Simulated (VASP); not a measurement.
Runs of VASP 6.6.1 on NaF. The cell holds a slab with vacuum, 12 atoms: a = 3.319 Å, b = 3.319 Å, c = 25.735 Å, α = 90.00°, β = 90.00°, γ = 90.00°. The cell was built by a generator and needn't be a form met in nature.

```tsv
task	level	cell	k mesh	grid for exact exchange (PRECFOCK)	screening parameter	mesh quality	gap on the mesh (eV)	largest force (eV/Å)
relaxation of the atoms	PBE	atoms relaxed	8 × 8 × 1	-	-	not flagged	5.67	0.01
work function	PBE	as given	3 × 3 × 1	-	-	coarse	5.66	0.01
work function	PBE	as given	12 × 12 × 1	-	-	not flagged	5.67	0.01
work function	HSE06	as given	6 × 6 × 1	Fast	0.2 1/A	not flagged	7.44	(a)
work function	PBE	as given	8 × 8 × 1	-	-	not flagged	5.66	0.01
```

Alike in all rows: potentials or basis VASP PAW PBE potentials, release 64 (Na_pv, F); no spin polarisation; cutoff (eV) 520; smearing gaussian 0.03 eV.

Question: Estimate the missing entries.

Answer: (a) 0.07.

Caveats: some runs use coarse meshes; the PAW data sets were made with another functional, which shifts forces and pressure a little (some runs).

A k mesh can miss the band edges.

Run times: 5 timed runs behind this needed 18 s to 21 min of wall time each (median 91 s), on 8 MPI ranks of Intel Xeon 6975P-C (Granite Rapids). For example: PBE relaxation, 2.3 min. Launch command: `mpirun -np 8 vasp_std > vasp.out`. The hosts were shared with other jobs, which can slow a run.
